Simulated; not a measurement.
# GeCl2: the cell at several levels of theory

An exercise on one series of results from a longer session: the logs are not shown, and one member is left open.

The runs shown are made with an electronic-structure code. PAW datasets, plane waves, zero pressure. The structure was generated, not taken from experiment, and needn't be the ground state; spin polarisation is off.

### The cell

The sheet's in-plane cell has a = 2.876 Å, b = 2.876 Å (γ = 120.0°), and its outermost atoms lie 2.81 Å apart along the normal. Near Ge stand 6 Cl at 2.17 Å; near Cl stand 3 Ge at 2.17 Å.

Structure file:

```
Ge Cl
1.0
     2.87611    0.00000    0.00000
    -1.43806    2.49079    0.00000
     0.00000    0.00000   18.00000
Ge Cl
1 2
Direct
  0.33333 0.66667 0.50000
  0.66667 0.33333 0.57800
  0.66667 0.33333 0.42200
```
Two periodic directions, a and b.

Set-up of the first run:

Contents of input.yaml:

```yaml
crystal:
  lattice:
    - [2.87611185, 0.0, 0.0]
    - [-1.438055925, 2.4907859262, 0.0]
    - [0.0, 0.0, 18.0]
  atoms:
    - { symbol: Ge, position: [0.3333333333, 0.6666666667, 0.5] }
    - { symbol: Cl, position: [0.6666666667, 0.3333333333, 0.5780047833] }
    - { symbol: Cl, position: [0.6666666667, 0.3333333333, 0.4219952167] }
  periodic: [true, true, false]
kpoints:
  mp_grid: { grid: [12, 12, 1] }
hamiltonian:
  xc: pbe
scf:
  occupations: { method: fermi_dirac, width: 0.02 }
relax:
  f_tol: 0.005
  cell: {}
```

Among the steps run: Relaxation with PBE; Relaxing with r2SCAN; PBEsol: cell and atoms; Relaxing with LDA; Relaxing with HSE06.

One table of the session follows, with a row left open; its other results are not shown here.

```
 level  a (Å)  area (Å²/atom)
   PBE  3.789           4.144
r2SCAN  3.741           4.041
PBEsol  3.704           3.961
   LDA  3.642           3.829
 HSE06      ?               ?
```

Estimate the missing values for HSE06.

**Answer.** a (Å): 3.773; area (Å²/atom): 4.108. In the column «a (Å)» it lies between r2SCAN (3.741) and PBE (3.789).

In words: From the start to the first minimum the area moved by +73.5 %. LDA gives the smallest cell and PBE the largest; they differ by 8.2 % in area, a mean of 4.0 % in length. The meshes differ: PBE 12×12×1, r2SCAN 12×12×1, PBEsol 12×12×1, LDA 12×12×1, HSE06 6×6×1.

Caveats from the session: Warnings in the runs' records: band table not solved further, slab cell height set.

Wall-clock times with 3 atoms in the input: r2SCAN relaxation, 9.9 s; PBEsol relaxation, 22 s; LDA relaxation, 29 s; PBE relaxation, 50 s; HSE06 relaxation, 2 min. They ran on one NVIDIA H100 GPU, with 2 threads of AMD EPYC 7R13 (Zen 3). This isn't a like-for-like benchmark. The hosts were shared with other jobs. The program was a development build.
